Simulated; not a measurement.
What a trial cell of ScI3 relaxes into

All numbers below come from DFT PBE, scalar-relativistic, plane waves, PAW. Cutoff 420 eV, Γ-centred k mesh, Gaussian smearing, no spin polarisation in the final step.

ScI3 was placed on the A15 structure type (Pm-3n, No. 223), with Sc in place of Si, I in place of Cr, at a guessed volume.

```xyz
8
Lattice="7.3274 0.0000 0.0000 0.0000 7.3274 0.0000 0.0000 0.0000 7.3274" Properties=species:S:1:pos:R:3 pbc="T T T"
Sc    0.0000    0.0000    0.0000
Sc    3.6637    3.6637    3.6637
I     0.0000    3.6637    1.8318
I     0.0000    3.6637    5.4955
I     1.8318    0.0000    3.6637
I     5.4955    0.0000    3.6637
I     3.6637    5.4955    0.0000
I     3.6637    1.8318    0.0000
```

Cell and atoms relax at zero pressure; the relaxation can't lower the symmetry of the start. After a coarse first stage the cell is made exact in the group found at 0.06 Å.

Formation energies are uncorrected and refer to the elements' standard structures at the same level.

**Question.** Which crystal results?

**Answer.** It keeps Pm-3n (No. 223). The result still has the A15 structure. Conventional cell: a = 6.398 Å. Sc has 12 I at 3.58 Å; I is coordinated by 2 I at 3.20 Å, 4 Sc at 3.58 Å and 8 I at 3.92 Å.

Space group Pm-3n (No. 223). a = 6.398 Å, b = 6.398 Å, c = 6.398 Å, α = 90.00°, β = 90.00°, γ = 90.00°
```json
{"atom": "Sc", "site": "2a", "symmetry": "m-3.", "x": "0.0000", "y": "0.0000", "z": "0.0000"}
{"atom": "I", "site": "6c", "symmetry": "-4m.2", "x": "0.0000", "y": "0.5000", "z": "0.2500"}
```

**Question.** What are its volume, energy, density and gap?

**Answer.** The volume per atom is 32.74 Å³ and the density is 5.40 g/cm³. The energy over the elements is -0.25 eV/atom. The gap on the 6×6×6 mesh is 0 eV (a metal).

The final run used a 6×6×6 mesh on its 8-atom cell and 0.10 eV smearing. The k mesh leaves about 4 meV/atom of noise in metals. Spin–orbit coupling is left out. A structure relaxed within its symmetry needn't be a true minimum. The steps took about 3 core-minutes in all.